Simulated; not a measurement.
**Mg3Te2O: competing structures**

Theory: DFT PBE, scalar-relativistic, plane waves, PAW. All cells share a 420 eV cutoff and Γ-centred k meshes spaced at most about 0.3 Å⁻¹ (about 0.25 or finer for metals, 2π included). No spin polarisation.

The zero of energy is the elements' standard structures at the same level (O₂ as a molecule); no fitted shifts are applied.

These are static total energies at zero pressure. The comparison covers the computed candidates alone. No dispersion correction is applied, so the spacing and binding between layers, chains or molecules are poorly described (P-62m, P-6m2, P6/mmm at 38.5 Å³/atom), and this can change margins and order among such cells. Spin–orbit coupling, which can matter for Te, is left out. Kohn–Sham gaps at this level usually fall short of measured ones. The missing spin–orbit coupling can work the other way here. The zero gap of P-3m1, P6/mmm at 29.5 Å³/atom may come from the functional, which often closes small gaps. The reference form of Te is held partly by dispersion forces, which this level lacks.

Invented guesses were relaxed alike, and ends that match in structure were merged. ΔE counts from the first row. Coordination counts O or Te atoms around Mg (for each partner element, those within 1.25 times its shortest distance or 1.15 times the sum of covalent radii, where it is the nearest in units of that sum or under 1.3; a plus sign parts groups by distance over the sum of covalent radii; the shortest distance is added where it exceeds 1.18 times the sum of covalent radii; a slash parts the counts of unlike sites). The ends were matched against large subsets of the Crystallography Open Database and the Materials Project, so a missing match doesn't prove that a structure is unreported.

```csv
#,reached from,type and space group,atoms,Å³/atom,coordination,ΔE (meV/atom),gap on mesh (eV),in databases
1,"a cell proposed by chemical analogy, changed on relaxing",Cmcm (No. 63),12,22.9,Mg 5/2+4,0,1.67,no match
2,a cell proposed by chemical analogy,Imm2 (No. 44),6,24.5,Mg 4,136,0.51,no match
3,random cell,P-62m (No. 189),6,48.6,Mg 3,301,1.54,no match
4,Ca2H3Br type (P-3m1),P-3m1 (No. 164),6,20.6,Mg 3+3/6,411,0.00,no match
5,random cell,P4mm (No. 99),6,23.5,Mg 3/4,749,0.00,no match
6,Ce2CuGe3 type (P-6m2),P-6m2 (No. 187),6,22.9,Mg 6/9,1101,0.10,no match
7,random cell,P6/mmm (No. 191),6,38.5,Mg 1+6/12 from 5.7 Å,1305,0.00,no match
8,random cell,P6/mmm (No. 191),6,24.2,Mg 4,1324,0.00,no match
9,SmAl3Pd2 type (P6/mmm),P6/mmm (No. 191),6,29.5,Mg 4,1466,0.00,no match
```

The lowest: Space group Cmcm (No. 63), orthorhombic, a = 13.206 Å, b = 6.738 Å, c = 6.168 Å. Mg on a site of symmetry m is surrounded by 1 O at 1.98 Å, 2 Te at 2.84–2.89 Å and 2 Te at 3.13 Å; Mg on a site of symmetry 2/m is surrounded by 2 O at 2.00 Å and 4 Te at 3.06 Å; Te is surrounded by 2 Mg at 2.84–2.89 Å and 4 Mg at 3.06–3.13 Å; O has 4 Mg at 1.98–2.00 Å. Its energy over the elements is −1.409 eV/atom. It lies below the elements, which doesn't yet make it stable against other compounds or structures. An observed structure of this formula, if there is one, may be missing.

```
Mg Te O
1.0
     6.60323   -3.36907    0.00000
     6.60323    3.36907    0.00000
     0.00000    0.00000    6.16850
Mg Te O
6 4 2
Cartesian
  8.3601 1.1751 1.5421
  4.8464 1.1751 1.5421
  0.0000 0.0000 0.0000
  8.3601 -1.1751 4.6264
  4.8464 -1.1751 4.6264
  0.0000 0.0000 3.0842
  4.5922 1.6519 4.6264
  8.6143 -1.6519 1.5421
  8.6143 1.6519 4.6264
  4.5922 -1.6519 1.5421
  6.6032 2.0929 1.5421
  6.6032 -2.0929 4.6264
```

The second: Space group Imm2 (No. 44), orthorhombic, a = 4.203 Å, b = 13.114 Å, c = 5.335 Å. Mg on a site of symmetry m is surrounded by 1 O at 1.98 Å and 3 Te at 2.76–2.87 Å; Mg on a site of symmetry mm2 is surrounded by 2 O at 2.24 Å and 2 Te at 2.79 Å; around Te lie 4 Mg at 2.76–2.87 Å; around O lie 2 Mg at 1.98 Å and 2 Mg at 2.24 Å. Counting O or Te atoms around Mg, the first has Mg 5/2+4 and the second has Mg 4. Cells relaxed within their symmetry can be saddle points. Some candidate types were left out of the draw beforehand, so a known form may be missing.
